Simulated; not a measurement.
Theory: DFT PBE, scalar-relativistic, plane waves, PAW. All cells share a 420 eV cutoff and Γ-centred k meshes spaced about 0.3 Å⁻¹ or finer (0.25 for metals, 2π included). No spin polarisation.

These are static total energies at zero pressure.

Two forms of SrTa₂O₅ were relaxed alike.

A.

```yaml
crystal:
  lattice:
    - [3.96238, 0.00000, 0.00000]
    - [0.00000, 3.96238, 0.00000]
    - [0.00000, 0.00000, 7.30775]
  atoms:
    - { symbol: Sr, position: [0.00000, 0.00000, 0.00000] }
    - { symbol: Ta, position: [0.50000, 0.50000, 0.71150] }
    - { symbol: Ta, position: [0.50000, 0.50000, 0.28850] }
    - { symbol: O, position: [0.50000, 0.50000, 0.00000] }
    - { symbol: O, position: [0.00000, 0.50000, 0.72563] }
    - { symbol: O, position: [0.50000, 0.00000, 0.72563] }
    - { symbol: O, position: [0.00000, 0.50000, 0.27437] }
    - { symbol: O, position: [0.50000, 0.00000, 0.27437] }
```

B.

```yaml
crystal:
  lattice:
    - [2.06791, -6.14448, 0.00000]
    - [2.06791, 6.14448, 0.00000]
    - [0.00000, 0.00000, 3.97519]
  atoms:
    - { symbol: Sr, position: [0.50000, 0.50000, 0.00000] }
    - { symbol: Ta, position: [0.16575, 0.83425, 0.50000] }
    - { symbol: Ta, position: [0.83425, 0.16575, 0.50000] }
    - { symbol: O, position: [0.15750, 0.84250, 0.00000] }
    - { symbol: O, position: [0.84250, 0.15750, 0.00000] }
    - { symbol: O, position: [0.00000, 0.00000, 0.50000] }
    - { symbol: O, position: [0.34348, 0.65652, 0.50000] }
    - { symbol: O, position: [0.65652, 0.34348, 0.50000] }
```

Task: Which form is favoured at zero pressure, and by what margin per atom?

Result: B is lower, by 169 meV/atom. A has space group P4/mmm (No. 123), 14.3 Å³/atom and no gap on its mesh; B has space group Cmmm (No. 65), 12.6 Å³/atom and no gap. Counting O atoms around Sr and Ta (those within 1.25 times the shortest such distance or 1.15 times the sum of covalent radii, 1.27 where that leaves under three), A has Sr 12, Ta 5 and B has Sr 12, Ta 6. The denser one is the lower, and pressure would at first widen the difference. In A, Sr has 12 O at 2.80–2.82 Å and 8 Ta at 3.51 Å; Ta is surrounded by 4 O at 1.98 Å, 1 O at 2.11 Å, 1 Ta at 3.09 Å and 4 Sr at 3.51 Å; O on a site of symmetry 4/mmm has 2 Ta at 2.11 Å, 4 Sr at 2.80 Å and 8 O at 2.82 Å; 1 more site not described. In B, around Sr lie 12 O at 2.77–2.87 Å and 8 Ta at 3.52 Å; Ta has 6 O at 1.99–2.18 Å, 2 Ta at 2.93 Å and 4 Sr at 3.52 Å; O on a site of symmetry m2m is surrounded by 2 Ta at 1.99 Å, 6 O at 2.77–2.87 Å and 2 Sr at 2.83 Å; 2 more sites not described. Both come from trial cells of a structure search.

These runs have no spin–orbit coupling, which can matter for Ta. Trial moments fell under 0.15 μB along the way in P4/mmm and Cmmm; another start might hold them. With atoms moved at random, B came back. A had no clear such test and can be a saddle point.

Wall times, where recorded: PBE single point (4 runs, 8 atoms), 22 to 25 s each on one thread; PBE cell relaxation (2 runs, 8 atoms), 77 s to 2.9 min each on one thread; PBE phonon run, 39 min on 3 threads. They ran on Arm Neoverse V1. Launch command of the longest: `dft run input.yaml --threads 3 --pin off --max-ram 7680MiB --backend cpu --events-out ev --progress --plain --runs-dir out`. Each time covers all that its run computed. The hosts were shared with other jobs. The program was a development build.
